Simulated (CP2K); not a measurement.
## PbO: one setting at a time in CP2K

Simulated with CP2K 2026.2. This is a test of settings. The cell was built from a prototype and was relaxed with r2SCAN in plane waves (unnamed code). Not every such cell is a known phase. All runs are without spin polarisation.

Space group F-43m (No. 216), cubic; conventional cell a = 5.598 Å, 21.92 Å³ an atom. Around Pb lie 4 O at 2.42 Å; around O lie 4 Pb at 2.42 Å.

The base run uses PBE in the DZVP-MOLOPT-SR basis.

```
&GLOBAL
 PROJECT run
 RUN_TYPE ENERGY_FORCE
 PRINT_LEVEL LOW
&END GLOBAL
&FORCE_EVAL
 METHOD QS
 STRESS_TENSOR ANALYTICAL
 &DFT
  BASIS_SET_FILE_NAME BASIS_MOLOPT
  POTENTIAL_FILE_NAME GTH_POTENTIALS
  &QS
   EXTRAPOLATION USE_GUESS
  &END QS
  &MGRID
   CUTOFF 500
   REL_CUTOFF 50
  &END MGRID
  &XC
   &XC_FUNCTIONAL PBE
   &END XC_FUNCTIONAL
  &END XC
  &KPOINTS
   SCHEME MONKHORST-PACK 5 5 5
   SYMMETRY F
   FULL_GRID F
  &END KPOINTS
  &SCF
   ADDED_MOS 8
   EPS_SCF 1e-6
   MAX_SCF 80
   &DIAGONALIZATION
   &END DIAGONALIZATION
   &MIXING
    METHOD BROYDEN_MIXING
    ALPHA 0.3
   &END MIXING
   &SMEAR
    METHOD FERMI_DIRAC
    ELECTRONIC_TEMPERATURE [K] 232
   &END SMEAR
   &PRINT
    &ITERATION_INFO
    &END ITERATION_INFO
   &END PRINT
  &END SCF
  &PRINT
   &BAND_STRUCTURE
    FILE_NAME bands.bs
    ADDED_MOS 6
    &KPOINT_SET
     UNITS B_VECTOR
     SPECIAL_POINT 0.00000000 0.00000000 0.00000000
     NPOINTS 0
    &END KPOINT_SET
    &KPOINT_SET
     UNITS B_VECTOR
     SPECIAL_POINT -0.50000000 -0.50000000 0.00000000
     NPOINTS 0
    &END KPOINT_SET
    &KPOINT_SET
     UNITS B_VECTOR
     SPECIAL_POINT -0.37500000 -0.37500000 0.25000000
     NPOINTS 0
    &END KPOINT_SET
    &KPOINT_SET
     UNITS B_VECTOR
     SPECIAL_POINT -0.37500000 0.00000000 0.37500000
     NPOINTS 0
    &END KPOINT_SET
    &KPOINT_SET
     UNITS B_VECTOR
     SPECIAL_POINT 0.00000000 0.00000000 0.50000000
     NPOINTS 0
    &END KPOINT_SET
    &KPOINT_SET
     UNITS B_VECTOR
     SPECIAL_POINT -0.50000000 -0.25000000 0.25000000
     NPOINTS 0
    &END KPOINT_SET
    &KPOINT_SET
     UNITS B_VECTOR
     SPECIAL_POINT 0.25000000 -0.50000000 -0.25000000
     NPOINTS 0
    &END KPOINT_SET
    &KPOINT_SET
     UNITS B_VECTOR
     SPECIAL_POINT 0.00000000 0.50000000 0.50000000
     NPOINTS 0
    &END KPOINT_SET
   &END BAND_STRUCTURE
  &END PRINT
 &END DFT
 &SUBSYS
  &CELL
   A 3.95806811 0.00000000 0.00000000
   B 1.97903406 3.42778754 0.00000000
   C 1.97903406 1.14259585 3.23174908
  &END CELL
  &COORD
   SCALED
   Pb 0.00000000 -0.00000000 -0.00000000
   O 0.25000000 0.25000000 0.25000000
  &END COORD
  &KIND Pb
   BASIS_SET DZVP-MOLOPT-SR-GTH
   POTENTIAL GTH-PBE
  &END KIND
  &KIND O
   BASIS_SET DZVP-MOLOPT-SR-GTH
   POTENTIAL GTH-PBE
  &END KIND
 &END SUBSYS
 &PRINT
  &STRESS_TENSOR
  &END STRESS_TENSOR
  &FORCES
  &END FORCES
 &END PRINT
&END FORCE_EVAL
```

Command: `cp2k.psmp -i run.inp`. It took 19 s on 2 threads of Intel(R) Xeon(R) Platinum 8259CL CPU @ 2.50GHz (Skylake/Cascade Lake) (shared host), peak memory 0.29 GiB.

It converged with a gap of 0.18 eV and a pressure of 3.43 GPa (positive in compression). Pressures on CP2K's grid carry noise of some tenths of a GPa.

Each further run moved one setting: ELECTRONIC_TEMPERATURE (smearing temperature in K); KPOINTS (Monkhorst-Pack mesh); ALPHA (mixing weight); EPS_SCF (SCF threshold); MAX_SCF (limit on SCF cycles). Changes are from the base run, which isn't itself converged in every setting; energies of another Hamiltonian, functional, basis or charge aren't compared, and those at a high electronic temperature are mostly its entropy term. CP2K's gap is over the listed points.

```json
{"setting": "ELECTRONIC_TEMPERATURE = 3000", "how it ended": "converged", "gap change (eV)": "0.03", "energy change (meV/atom)": "-11.9", "pressure change (GPa)": "-0.20", "time (s)": "21"}
{"setting": "KPOINTS = 3x3x3", "how it ended": "converged", "gap change (eV)": "0.02", "energy change (meV/atom)": "-6.1", "pressure change (GPa)": "-0.19", "time (s)": "18"}
{"setting": "ALPHA = 0.05", "how it ended": "converged", "gap change (eV)": "0.00", "energy change (meV/atom)": "0.0", "pressure change (GPa)": "0.00", "time (s)": "28"}
{"setting": "EPS_SCF = 1e-9", "how it ended": "converged", "gap change (eV)": "0.00", "energy change (meV/atom)": "0.0", "pressure change (GPa)": "0.00", "time (s)": "28"}
{"setting": "ALPHA = 0.6", "how it ended": "converged", "gap change (eV)": "0.00", "energy change (meV/atom)": "0.0", "pressure change (GPa)": "0.00", "time (s)": "20"}
{"setting": "MAX_SCF = 2 (poor on purpose)", "how it ended": "not converged", "gap change (eV)": "–", "energy change (meV/atom)": "–", "pressure change (GPa)": "–", "time (s)": "5.3"}
```

ALPHA = 0.05 changes nothing that matters here. EPS_SCF = 1e-9 changes nothing that matters here. ALPHA = 0.6 changes nothing that matters here. With MAX_SCF = 2 the cycle ended unconverged.

The end of the log, shortened, for MAX_SCF = 2:

```
 *   ___                                                                       *
 *  /   \                                                                      *
 * [ABORT]                                                                     *
 *  \___/     SCF run NOT converged. To continue the calculation regardless,   *
 *    |             please set the keyword IGNORE_CONVERGENCE_FAILURE.         *
 *  O/|                                                                        *
 * /| |                                                                        *
 ===== Routine Calling Stack =====
            4 scf_env_do_scf
            3 qs_energies
            2 qs_forces
            1 CP2K
```

Spin-orbit coupling is left out; in compounds of Pb, Bi, Tl or Hg it can lower a gap by up to about 1 eV, split its edges or invert the bands.
